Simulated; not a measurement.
The calculation used DFT PBE, scalar-relativistic, plane waves, PAW. Several structures of Al4In were relaxed, and the powder pattern of one of them was computed from 10° to 70° in 2θ (λ = 1.5406 Å; lines under 1 % are left out).

Cu Kα1 powder pattern (kinematic, no thermal factors).
```
2θ (°)  relative intensity
 20.01                 100
 35.03                  48
 40.67                  59
 45.73                  23
 54.74                  26
 58.87                  10
 62.83                  13
```

Question: Which structure gives it?
A.

Space group Im-3m (No. 229). a = 6.270 Å, b = 6.270 Å, c = 6.270 Å, α = 90.00°, β = 90.00°, γ = 90.00°
```json
{"atom": "Al", "site": "8c", "symmetry": ".-3m", "x": "0.2500", "y": "0.2500", "z": "0.2500"}
{"atom": "In", "site": "2a", "symmetry": "m-3m", "x": "0.0000", "y": "0.0000", "z": "0.0000"}
```

B.

Space group I4/m (No. 87). a = 6.565 Å, b = 6.565 Å, c = 4.347 Å, α = 90.00°, β = 90.00°, γ = 90.00°
```
atom  site  symmetry       x       y       z
  Al    8h       m.. 0.1945  0.4112  0.0000
  In    2a     4/m.. 0.0000  0.0000  0.0000
```

C.

Space group F-43m (No. 216). a = 9.927 Å, b = 9.927 Å, c = 9.927 Å, α = 90.00°, β = 90.00°, γ = 90.00°
| atom | site | symmetry | x | y | z |
| --- | --- | --- | --- | --- | --- |
| Al | 16e | .3m | 0.1555 | 0.3445 | 0.3445 |
| In | 4a | -43m | 0.0000 | 0.0000 | 0.0000 |

Answer: A. Its strongest line, at 2θ = 20.01°, has d = λ/(2 sin θ) = 4.433 Å and is the (1 1 0) reflection of the conventional Im-3m cell with a = 6.270 Å. The others have their strongest lines at 36.9° (B); 15.4° (C).

The cells needn't be stable.
